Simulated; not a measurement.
# CuCl (zincblende) under strain

Zincblende CuCl, relaxed with r2SCAN in a plane-wave code. It is cubic, F-43m (No. 216); a = 5.358 Å in the conventional setting, 19.22 Å³ an atom. Cu has 4 Cl at 2.32 Å; Cl has 4 Cu at 2.32 Å.

The axes x, y and z are those of this cell:
```
Cu Cl
1.0
     0.00000    2.67876    2.67876
     2.67876    0.00000    2.67876
     2.67876    2.67876    0.00000
Cu Cl
1 1
Direct
  0.00000 0.00000 0.00000
  0.25000 0.25000 0.25000
```

Unstrained: PBE gives a direct gap of 0.596 eV at Γ. r2SCAN gives a direct gap of 0.970 eV at Γ. The HSE06 gap is direct at Γ: 2.409 eV. Meshes: PBE 8×8×8, r2SCAN 8×8×8, HSE06 6×6×6. Strains are changes of length per length, and xy shears are angles. After each strain the atoms were relaxed again with r2SCAN in this cell and within any symmetry left, so distortions that break it or need a larger cell weren't tested; points keep the names that they have in the unstrained zone. Spin-unpolarised throughout; all numbers are computed.

Changes of the least gap in eV (an overlap counts as a negative gap):

| strain | volume change (%) | space group | PBE | r2SCAN | HSE06 | energy rise, r2SCAN (meV/atom) |
| --- | --- | --- | --- | --- | --- | --- |
| epitaxial -0.5 % in the xy plane, free normal strain +0.81 % | -0.2 | I-4m2 | -0.002 | -0.002 | -0.004 | 0.1 |
| xy shear, engineering strain (angle) +3.0 % | 0.0 | Imm2 | -0.025 | -0.027 | -0.029 | 0.7 |
| isotropic +3.0 % on every length | +9.3 | F-43m | -0.156 | -0.171 | -0.100 | 24.6 |
| epitaxial -3.0 % in the xy plane, free normal strain +4.94 % | -1.3 | I-4m2 | -0.002 | +0.002 | -0.014 | 3.2 |
| isotropic +0.5 % on every length | +1.5 | F-43m | -0.029 | -0.032 | -0.019 | 0.8 |

Epitaxial -0.5 % in the xy plane, free normal strain +0.81 %. HSE06: the gap goes from 2.409 to 2.405 eV (-0.004 eV); with r2SCAN the top three valence levels at Γ, degenerate before, become 2+1 from the top over 19 meV. Stress change with r2SCAN, compression positive: xx +0.15, yy +0.15, zz +0.01 GPa.

Xy shear, engineering strain (angle) +3.0 %. HSE06: the gap goes from 2.409 to 2.380 eV (-0.029 eV); with r2SCAN the top three valence levels at Γ, degenerate before, become 1+1+1 from the top over 65 meV. Stress change with r2SCAN, compression positive: xx -0.03, yy -0.03, zz -0.01, xy -0.43 GPa.

Isotropic +3.0 % on every length. HSE06: the gap goes from 2.409 to 2.309 eV (-0.100 eV). Stress change with r2SCAN, compression positive: xx -4.03, yy -4.03, zz -4.03 GPa. For HSE06, dE_g/d ln V = -1.1 eV over this step.

Epitaxial -3.0 % in the xy plane, free normal strain +4.94 %. HSE06: the gap goes from 2.409 to 2.395 eV (-0.014 eV); with r2SCAN the top three valence levels at Γ, degenerate before, become 2+1 from the top over 130 meV. Stress change with r2SCAN, compression positive: xx +0.89, yy +0.89, zz +0.01 GPa.

Isotropic +0.5 % on every length. HSE06: the gap goes from 2.409 to 2.390 eV (-0.019 eV). Stress change with r2SCAN, compression positive: xx -0.82, yy -0.82, zz -0.82 GPa. For HSE06, dE_g/d ln V = -1.3 eV over this step.

The meshes of the hybrids are coarse, so their gaps aren't converged to the digits shown.

The splittings at Γ are without spin-orbit coupling, which regroups them where it is of like size.

Wall times with 2 atoms in the input: PBE single point (6 runs), 0.74 to 1.9 s each; r2SCAN single point (6 runs), 1.4 to 3.6 s each; HSE06 single point (6 runs), 16 to 25 s each. They ran on 4 threads of Arm Neoverse V2. Launch command: `dft run input.yaml --threads 4 --pin off --max-ram 4608MiB --backend cpu --events-out ev --progress --plain --runs-dir out`. The times give a sense of scale, and aren't a controlled comparison. The hosts were shared with other jobs. The program was a development build.
